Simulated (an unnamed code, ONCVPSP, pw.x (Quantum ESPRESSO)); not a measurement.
**What a changed setting does to a pw.x run (fcc Pa)**

Potential: optimised norm-conserving Vanderbilt (ONCV), ONCVPSP 4.0.1.1 (patched build), PBE; core [Xe] 4f14 5d10, reference 5f2 6s2 6p6 6d1 7s2; waves: 6s+7s: rc 2.45 bohr, ncon 3, nbas 7, qcut 3.7 1/bohr, 2 projectors; 6p: rc 2.15 bohr, ncon 4, nbas 9, qcut 3.7 1/bohr, 2 projectors, debl 2.6 Ha; 6d: rc 3.05 bohr, ncon 4, nbas 9, qcut 2.7 1/bohr, 2 projectors, debl 0.7 Ha; 5f: rc 2.00 bohr, ncon 3, nbas 8, qcut 8.7 1/bohr, 2 projectors, debl 1.7 Ha; local part: polynomial inside 2.00 bohr (lpopt 5, dvloc0 0 Ha); core correction: polynomial model core, fcfact 0.58.

The reference run (k-mesh 12³, cutoffs 130/520 Ry, Fermi–Dirac 0.01 Ry, mixing_beta 0.4, conv_thr 1e-9, no spin) gives 0.96 GPa at 25.207 Å³/atom, where all-electron LAPW gives 0.66 GPa. This run, with its own iteration cap, changes degauss to 1e-05, a wrong or extreme entry chosen on purpose.

```
&control
  calculation='scf', prefix='x', pseudo_dir='./', outdir='./tmp', tstress=.true., disk_io='none'
/
&system
  ibrav=0, nat=1, ntyp=1, ecutwfc=130, ecutrho=520, nbnd=14,
  occupations='smearing', smearing='fd', degauss=1e-05
/
&electrons
  conv_thr=1e-09, mixing_beta=0.4, electron_maxstep=70
/
ATOMIC_SPECIES
Pa 1.0 Pa.UPF
CELL_PARAMETERS angstrom
  0.00000000 2.32718221 2.32718221
  2.32718221 0.00000000 2.32718221
  2.32718221 2.32718221 0.00000000
ATOMIC_POSITIONS crystal
Pa 0.0000 0.0000 0.0000
K_POINTS automatic
12 12 12 0 0 0
```

```bash
pw.x < Pa.scf.in > Pa.scf.out
```

How does the run end?

It converges in 10 iterations; the free energy moves by +48.1 meV/atom and the pressure by -0.24 GPa. With next to no smearing the run approaches the zero-width result on this mesh, which converges more slowly with k-points.

```
Message from routine setup:
     using ibrav=0 with symmetry is DISCOURAGED, use correct ibrav instead
     lattice parameter (alat)  =       6.2193  a.u.
     unit-cell volume          =     170.1053 (a.u.)^3
     number of electrons       =        13.00
     number of Kohn-Sham states=           14
     kinetic-energy cutoff     =     130.0000  Ry
     charge density cutoff     =     520.0000  Ry
     scf convergence threshold =      1.0E-09
     Exchange-correlation= PBE
     number of k points=    72  Fermi-Dirac smearing, width (Ry)=  0.0000
     iteration #  1     ecut=   130.00 Ry     beta= 0.40
     total energy              =    -118.33029525 Ry
     estimated scf accuracy    <       0.42084441 Ry
     iteration #  2     ecut=   130.00 Ry     beta= 0.40
     total energy              =    -118.39883988 Ry
     estimated scf accuracy    <       0.00331941 Ry
     iteration #  3     ecut=   130.00 Ry     beta= 0.40
     total energy              =    -118.40074326 Ry
     estimated scf accuracy    <       0.00114239 Ry
     iteration #  4     ecut=   130.00 Ry     beta= 0.40
     total energy              =    -118.40040015 Ry
     estimated scf accuracy    <       0.00274397 Ry
     iteration #  5     ecut=   130.00 Ry     beta= 0.40
     total energy              =    -118.40111448 Ry
     estimated scf accuracy    <       0.00017638 Ry
     iteration #  6     ecut=   130.00 Ry     beta= 0.40
     total energy              =    -118.40116894 Ry
     estimated scf accuracy    <       0.00009188 Ry
     iteration #  7     ecut=   130.00 Ry     beta= 0.40
     total energy              =    -118.40118824 Ry
     estimated scf accuracy    <       0.00000012 Ry
     iteration #  8     ecut=   130.00 Ry     beta= 0.40
     total energy              =    -118.40118843 Ry
     estimated scf accuracy    <          2.9E-09 Ry
     iteration #  9     ecut=   130.00 Ry     beta= 0.40
     total energy              =    -118.40118843 Ry
     estimated scf accuracy    <          1.8E-09 Ry
     iteration # 10     ecut=   130.00 Ry     beta= 0.40
     the Fermi energy is    20.2373 ev
!    total energy              =    -118.40118843 Ry
     estimated scf accuracy    <          1.0E-10 Ry
     smearing contrib. (-TS)   =      -0.00000009 Ry
     The total energy is F=E-TS. E is the sum of the following terms:
     one-electron contribution =       7.92372609 Ry
     hartree contribution      =       6.83323988 Ry
     xc contribution           =     -45.06265348 Ry
     ewald contribution        =     -88.09550084 Ry
     convergence has been achieved in  10 iterations
          total   stress  (Ry/bohr**3)                   (kbar)     P=        7.19
     Message from routine punch:
     Nothing written, as per user request (disk_io='none')
```

The run took about 2.6 min on one core of a shared host (Neoverse-N1, 64 threads, 124 GiB, load 53).

Quantum ESPRESSO was version 7.5.
